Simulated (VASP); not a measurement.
# I, relaxation of the cell: which settings are enough?

I, Cmce (no. 64), 4 atoms in the cell. MS2; PAW potentials I (PBE set). VASP 6.6.1.

Wanted: cell volume within 1 %; lattice lengths within 0.4 %; shortest distances from each atom, periodic images included within 0.02 Å.

What the run is for: cell.

The series start from Plane-wave cutoff (eV): 260; k-point mesh: 5 × 5 × 2; Relaxation passes: 2; Ionic threshold (EDIFFG): -0.005; Electronic threshold (eV): 1e-6; Precision mode (PREC): Accurate; Relaxation algorithm: IBRION=2 POTIM=0.5. Each series keeps the choices made before it, and each single choice may use up half of a tolerance. Times cover all steps of a run.

## Plane-wave cutoff (eV)

| Plane-wave cutoff (eV) | Cell volume (Å³) | Lattice lengths, largest deviation against the largest value | Shortest distances from each atom, periodic images included, largest deviation (Å) |
|---|---|---|---|
| 180 | 170.8 | 1.4 % | 0.036 |
| 200 | 173.9 | 0.9 % | 0.020 |
| 230 | 177.2 | 0.4 % | 0.003 |
| 260 | 178.4 | 0.25 % | 0.002 |
| 310 | 178.9 | 0.11 % | 0.002 |
| 370 | 179.2 | 0.061 % | 0.003 |
| 460 | 179.2 | 0.056 % | 0.002 |
| 650 (reference) | 179.4 | 0 % | 0.000 |

Chosen: 310, the loosest value from which every tighter one stays within half of the tolerance.

## k-point mesh

| k-point mesh | Cell volume (Å³) | Lattice lengths, largest deviation against the largest value | Shortest distances from each atom, periodic images included, largest deviation (Å) |
|---|---|---|---|
| 3 × 3 × 1 | 168.4 | 3.7 % | 0.305 |
| 3 × 3 × 2 | 178.1 | 0.6 % | 0.091 |
| 4 × 4 × 2 | 179.3 | 0.6 % | 0.012 |
| 5 × 5 × 2 | 178.9 | 0.35 % | 0.011 |
| 6 × 6 × 3 | 178.6 | 0.085 % | 0.005 |
| 7 × 7 × 3 (reference) | 178.5 | 0 % | 0.000 |

Chosen: 6 × 6 × 3.

## Relaxation passes

| Relaxation passes | Cell volume (Å³) | Lattice lengths, largest deviation against the largest value | Shortest distances from each atom, periodic images included, largest deviation (Å) |
|---|---|---|---|
| 1 | 178.6 | 0 % | 0.000 |
| 2 | 178.6 | 0 % | 0.000 |
| 3 (reference) | 178.6 | 0 % | 0.000 |

Chosen: 1.

## All choices together

| Input | Cell volume (Å³) | Lattice lengths, largest deviation against the largest value | Shortest distances from each atom, periodic images included, largest deviation (Å) |
|---|---|---|---|
| the program's defaults (naive) | 169.7 | 1.8 % | 0.031 |
| chosen settings | 178.6 | 0.098 % | 0.005 |
| reference settings throughout | 179 | 0 % | 0.000 |

The chosen settings stay within the tolerance of the reference run, but the reference itself isn't shown to be converged in: Ionic threshold (EDIFFG), Electronic threshold (eV).

Values of the reference run: Lattice lengths: 4.574, 4.574, 9.918 Å.

## The input

INCAR.step1:
```
METAGGA = MS2 ; ISMEAR = 0
SIGMA = 0.03 ; LWAVE = False
LCHARG = False ; NSW = 80
PREC = Accurate ; LASPH = True
LREAL = False ; ALGO = Normal
EDIFF = 1E-6 ; NELM = 120
GGA_COMPAT = False ; IBRION = 2
ISIF = 3 ; EDIFFG = -0.005
NELMIN = 4 ; ENCUT = 310
EFERMI = MIDGAP ; LMIXTAU = True
KPAR = 8 ; POTIM = 0.5
```

INCAR.step2, as INCAR.step1 but for:
```
- NSW = 80
- IBRION = 2
- ISIF = 3
- EDIFFG = -0.005
- NELMIN = 4
- POTIM = 0.5
+ ISIF = 2
```

KPOINTS:
```
Automatic mesh
0
Gamma
  6 6 3
  0 0 0
```

POSCAR.step1:
```
I
1.0
    3.6350350000     -2.3950200000      0.0000000000
    3.6350350000      2.3950200000      0.0000000000
    0.0000000000      0.0000000000      9.7934400000
I
4
Direct
    0.6493000000      0.3507000000      0.3844000000
    0.1493000000      0.8507000000      0.1156000000
    0.3507000000      0.6493000000      0.6156000000
    0.8507000000      0.1493000000      0.8844000000
```

Commands (each step's output is kept before the next begins):
```
cat potpaw_PBE.64/I/POTCAR > POTCAR
cp INCAR.step1 INCAR
cp POSCAR.step1 POSCAR
mpirun -np 8 vasp_std > vasp.out
cp CONTCAR POSCAR
cp INCAR.step2 INCAR
mpirun -np 8 vasp_std > vasp.out
```

Limits: The layers (or molecules) are held by dispersion, which MS2 lacks or has only in part, so their distance isn't the crystal's.

The chosen input took VASP 6.6.1 841 s on 8 cores (AMD EPYC 7R43 (Zen 3)), a shared host.

## An input that fails: too few ionic steps

It ends without the result that was asked for.

Changes against the starting input:
```
(steps 1 and 2)
- NSW = 80
- NELM = 120
+ NSW = 2
+ NELM = 53
```
